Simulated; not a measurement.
Input

```yaml
crystal:
  lattice:
    - [3.6119528465, 0.0, 0.0]
    - [0.0, 3.6119528465, 0.0]
    - [0.0, 0.0, 3.6119528465]
  atoms:
    - { symbol: Ca, position: [0.0, 0.0, 0.0] }
hamiltonian:
  xc: rpbe
  pseudopotentials:
    kind: paw
    paw:
      Ca: "pseudopotentials/Ca.paw"
basis:
  ecutwfc: 420
  fft_grid_basis: typed
kpoints:
  mp_grid: { grid: [14, 14, 14], shift: [0, 0, 0] }
magnetization:
  spin_polarized: false
scf:
  occupations: { method: fermi_dirac, width: 0.1 }
```

and its output:

```
Engine: dft, x86_64-unknown-linux-gnu
Pseudopotentials: kind: paw
Pseudopotential: Ca, paw, valence charge 10, recommended cutoff 420 eV (normal) 
Functional definition: RPBE
  parameter kappa = 0.804
  parameter beta = 0.06672455060314922
  exchange = rpbe_x(kappa = kappa, mu = beta*pi^2/3)
  correlation = pbe_c(beta = beta)
Crystal: 1 atoms, lattice volume = 47.122 Å³
Basis set: ecut = 420 eV, 925 PW (Γ)
Bands: 9, of which v1, the nominal top of the filled ones, is band 5 counted from 1 (4 counted from 0)
Symmetry: 48 space group operations
Space group: Pm-3m (ITA 221), of the structure as read, at distance tolerance 3.6e-5 Å
k-points: 120 of 2744
Non-local potential: Ca, projectors of the file, l = 0: 3, l = 1: 2, l = 2: 2
PAW form: soft (Blöchl's): semilocal exchange-correlation on the pseudo side does not see the compensation charge
PAW frozen core: Ca, regenerated for the run's functional, and the local potential with it (the file was generated under x = pbe(κ = 0.804, μ = 0.2195149727645171), c = pbe(β = 0.06672455060314922))
PAW one-centre angular grid: Ca, 110 points (default); XC on 64 Gauss nodes
Initial density: superposition of atomic densities (neutral atoms: chi_scale 0, normalization atom), corrected by the library's trained network
Initial wavefunctions: pseudopotential atomic-orbital guess
Functional: x = rpbe, c = pbe(β = 0.06672455060314922)
SCF iter   1: F=—  HF=-1820.834114 eV  |F-HF|=—  |Δ(HF+E_count)|=         —  Δρ=2.96e-3  dr2=7.62e-3  ethr=1.77e-3  ⟨swp⟩=5.6  Hψ=8641  notcnv=0
SCF iter   2: F=—  HF=-1820.834586 eV  |F-HF|=—  |Δ(HF+E_count)|=   4.72e-4  Δρ=2.08e-3  dr2=4.09e-3  ethr=7.62e-5  ⟨swp⟩=1.0  Hψ=2041  notcnv=0
SCF iter   3: F=—  HF=-1820.834790 eV  |F-HF|=—  |Δ(HF+E_count)|=   2.04e-4  Δρ=6.23e-4  dr2=4.91e-4  ethr=4.09e-5  ⟨swp⟩=1.2  Hψ=1100  notcnv=0
SCF iter   4: F=—  HF=-1820.834702 eV  |F-HF|=—  |Δ(HF+E_count)|=   8.80e-5  Δρ=1.46e-4  dr2=3.12e-6  ethr=4.91e-6  ⟨swp⟩=2.1  Hψ=1364  notcnv=0
SCF iter   5: F=—  HF=-1820.834705 eV  |F-HF|=—  |Δ(HF+E_count)|=   3.40e-6  Δρ=2.43e-5  dr2=5.99e-7  ethr=3.12e-8  ⟨swp⟩=2.8  Hψ=1707  notcnv=0
SCF iter   6: F=-1820.834705 eV  HF=-1820.834705 eV  |F-HF|=2.75e-9  |Δ(HF+E_count)|=   2.76e-7  Δρ=2.83e-6  dr2=5.70e-9  ethr=1.00e-9  ⟨swp⟩=1.0  Hψ=3362  notcnv=0
SCF 1 converged in 6 iterations: F = -1820.834705 eV  dr2 = 5.70e-9
SCF converged after 6 iterations
Free energy (F): -1820.834705 eV
Harris-Foulkes:  -1820.834705 eV  (|F-HF|=2.75e-9)
Internal energy: -1820.797004 eV  (E = F + TS)
E sigma→0 (E₀):  -1820.815855 eV
Entropy (-TS):   -0.037701 eV (-37.701 meV/atom)
Fermi energy:    4.258044 eV
--- Per-component energies (eV) ---
  E_band       = -185.566035
  E_kinetic    = 275.328909
  E_local      = -899.427068  (includes V_loc(G=0)·N_el)
  E_nonlocal   = 62.592517
  E_hartree    = 304.495061
  E_xc         = -136.242247
  E_vxc        = -169.181715  (∫ρ·V_xc dr)
  E_paw        = -861.925221  (= ΣΔE_a)
  E_vpaw       = -63.866553  (= ΣTr[D̂ρ^β])
  E_aug_tail   = -0.000007  (compensation charges beyond the density's cutoff)
  E_ewald      = -565.567708
  E_core_change = -0.051242  (= ΣΔE_core)
  E_smearing   = -0.037701  (= −TS)
  E_closure    = 0.000000  (closes the sum)
  Σ components = -1820.834705   (vs F -1820.834705, Δ=0.00e0)
```

The run behind this took 0.66 s on 2 threads of Intel Xeon 6975P-C (Granite Rapids). The host was shared, so the time is rough. The program was a development build.
